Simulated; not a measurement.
The cell is an ordered 8-atom cell of AlB₃Sb₄ on the zincblende lattice (I-42m); cell and atoms were relaxed with r2SCAN. The symmetry is I-42m (No. 121, tetragonal); a = 5.509 Å, c = 10.940 Å in the conventional setting, 20.75 Å³ an atom. Around B lie 4 Sb at 2.34 Å; around Sb lie 3 B at 2.29–2.34 Å and 1 Al at 2.58 Å; around B lie 4 Sb at 2.29 Å; around Al lie 4 Sb at 2.58 Å.

```cif
data_structure
_symmetry_space_group_name_H-M 'I-42m'
_symmetry_Int_Tables_number 121
_cell_length_a 5.5085
_cell_length_b 5.5085
_cell_length_c 10.9402
_cell_angle_alpha 90.000
_cell_angle_beta 90.000
_cell_angle_gamma 90.000
_cell_volume 331.97
loop_
_atom_site_label
_atom_site_type_symbol
_atom_site_symmetry_multiplicity
_atom_site_Wyckoff_symbol
_atom_site_fract_x
_atom_site_fract_y
_atom_site_fract_z
_atom_site_occupancy
B1 B 4 d 0.00000 0.50000 0.25000 1
Sb1 Sb 8 i 0.22699 0.77301 0.36723 1
B2 B 2 b 0.50000 0.50000 0.00000 1
Al1 Al 2 a 0.00000 0.00000 0.00000 1
```

The questions ask for values computed with an electronic-structure code on this geometry. The calculation is non-magnetic, and the structure need not be a phase that has been made.

Given (6×6×6 mesh): The PBE gap is direct at Γ: 0.32 eV.

Task: Estimate the gap with PBE+SOC on 6×6×6.

Result: PBE+SOC gives a direct gap of 0.19 eV at Γ. The gap differs by -0.13 eV from PBE's.

Task: What does r2SCAN give for the gap (6×6×6 mesh)?

Result: r2SCAN gives a direct gap of 0.44 eV at Γ. The gap differs by +0.12 eV from PBE's.

Task: How does the gap change from PBE to HSE06 (4×4×4)?

Result: HSE06 gives a direct gap of 0.83 eV at Γ. The gap differs by +0.51 eV from PBE's.

Task: What does PBE0 give for the gap (4×4×4 mesh)?

Result: The PBE0 gap is direct at Γ: 1.46 eV. The gap differs by +1.14 eV from PBE's.

Only the levels marked +SOC include spin-orbit coupling.

The meshes of the hybrids are coarse, so their gaps aren't converged to the digits shown.

Small gaps with spin-orbit coupling can be splittings of inverted bands, not the fundamental gap; semilocal functionals often invert bands that the real crystal keeps in order.

Cost: 7 timed runs behind this (inputs of 8 atoms) needed 14 s to 2.7 min of wall time each (median 57 s), on 4 threads of Arm Neoverse V1. Of these: PBE band structure, 14 s; r2SCAN single point, 14 s; PBE relaxation, 34 s; r2SCAN relaxation, 57 s; HSE06 single point, 2.7 min; PBE0 single point, 2.7 min. Launch command: `dft run input.yaml --threads 4 --pin off --max-ram 6451MiB --backend cpu --events-out ev --progress --plain --runs-dir out`. This isn't a like-for-like benchmark. The hosts were shared with other jobs. The program was a development build.
